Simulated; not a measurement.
## Mo2N: forces and stress of a distorted cell

This is Mo2N placed on the sites of the CdI2 structure (a generated, not necessarily known, phase), then sheared and rattled.

PBE on full-potential LAPW: scalar relativity, no spin–orbit coupling, point nucleus. k-points 3×3×2 (shift 0.0, 0.0, 0.5 mesh steps), Fermi–Dirac smearing of 0.15 eV. The mesh is coarse, so the numbers hold for this sampling and aren't converged over the zone. In metals such a mesh can move stress, forces and moments by their own size. The run is spin-unpolarised. The cell's electron count is odd, so a run with spin could end lower. Atoms are numbered as listed.

Lattice vectors (Å):
```
 3.1143  0.0397  0.0639
-1.5228  2.7376 -0.0243
 0.1043  0.0144  4.9251
```

```tsv
atom	x	y	z (fractional)
N1	0.6504	0.2525	0.5794
Mo2	0.9893	0.9145	0.8348
Mo3	0.3167	0.5621	0.3346
```

Problem. What forces and pressure does this calculation give?

Solution. 
| atom | Fx (eV/Å) | Fy (eV/Å) | Fz (eV/Å) |
| --- | --- | --- | --- |
| N1 | -0.139 | 0.142 | 0.074 |
| Mo2 | 0.236 | 0.200 | 0.256 |
| Mo3 | -0.096 | -0.342 | -0.330 |

Stress xx yy zz yz xz xy in GPa, positive in compression: -16.63 -20.93 -26.85 0.46 -0.77 0.36.

```
All-electron free energy E − TS (its zero hangs on the relativistic scheme and nucleus) : -221848.066 eV
Pressure                                                                                : -21.47 GPa
Largest force                                                                           : 0.485 eV/Å
```
